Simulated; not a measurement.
**ThN (PbO type): a single-point run**

Aim: a sound single-point run of ThN (PbO type). The structure is shown as the input types it.

Computed with an electronic-structure code (DFT PBEsol, scalar-relativistic, plane waves, PAW, unless a step's input says otherwise).

## (1) Starting point

The structure is tetragonal, space group P4/nmm (No. 129). Conventional cell: a = 4.113 Å, b = 4.113 Å, c = 5.882 Å, α = 90.00°, β = 90.00°, γ = 90.00°. Th (site symmetry 4mm) has 4 N at 2.33 Å as nearest neighbours. Around N (site symmetry -4m2) lie 4 Th at 2.33 Å.

As a file:

```xyz
4
Lattice="4.1127 0.0000 0.0000 0.0000 4.1127 0.0000 0.0000 0.0000 5.8818" Properties=species:S:1:pos:R:3 pbc="T T T"
Th    2.0563    0.0000    1.0980
Th    0.0000    2.0563    4.7839
N     0.0000    0.0000    0.0000
N     2.0563    2.0563    0.0000
```

## (2) The run

The input, input.yaml:

```yaml
crystal:
  lattice:
    - [4.1126548891, 0.0, 0.0]
    - [0.0, 4.1126548891, 0.0]
    - [0.0, 0.0, 5.8818408767]
  atoms:
    - { symbol: Th, position: [0.5, 0.0, 0.1866709051] }
    - { symbol: Th, position: [0.0, 0.5, 0.8133290949] }
    - { symbol: "N", position: [0.0, 0.0, 0.0] }
    - { symbol: "N", position: [0.5, 0.5, 0.0] }
basis:
  ecutwfc: 420
  ecutrho_ratio: 4
kpoints:
  mp_grid: { grid: [8, 8, 6] }
hamiltonian:
  xc: pbesol
scf:
  occupations: { method: gaussian, width: 0.05 }
  mixing: { algorithm: broyden, beta: 0.95, ndim: 1, preconditioner: none }
  max_iter: 80
output:
  forces: true
  stress: true
```

The run is started by

```
$ dft run input.yaml --threads 4 --pin off --max-ram 4096MiB --backend cpu --events-out ev --progress --plain --runs-dir out
```

What happens when this is run?

The run converged and reported no error. Convergence says nothing about whether the input makes sense.

In the input, scf.mixing.algorithm is broyden; scf.mixing.beta is 0.95; scf.mixing.ndim is 1; scf.mixing.preconditioner is none. The risk: mixing too aggressive. Here it converged all the same; such a setting changes the road, not the converged state. Several mixing settings were changed at once, so this run can't tell how much each is to blame.

Run again and compare: delete scf.mixing.algorithm, scf.mixing.beta, scf.mixing.ndim and scf.mixing.preconditioner (the default then holds).

Cost: of two timed runs behind this (inputs of 4 atoms), the shorter needed 12 s of wall time and the longer 17 s, on 4 threads of Arm Neoverse V1. Among them: PBEsol single point, 12 s. The hosts were shared, and the program was a development build.
